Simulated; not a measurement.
One element of this relaxed crystal is hidden as X:

```
cell (Å)
  4.035 0.000 0.000
  -2.017 3.494 0.000
  0.000 0.000 5.194
  X 0.0000 0.0000 0.0000
  Si 0.3333 0.6667 0.4419
  Si 0.6667 0.3333 0.5581
```

All-electron LAPW under PBEsol, scalar-relativistic and without spin polarisation, finds it within 0.03 GPa of zero pressure, with a formation energy of -0.43 eV/atom from the elements, no gap. The structure needn't be the ground state.

**Question.** Which element is X?

**Answer.** Ba, which makes the crystal BaSi₂. Neighbours weren't tried against these numbers.

Cost: of two timed runs behind this (inputs of 3 atoms), the shorter took 9 s of wall time and the longer 54 s, on one thread of Arm Neoverse V2. The hosts were shared, so the times are rough. The program was a development build.
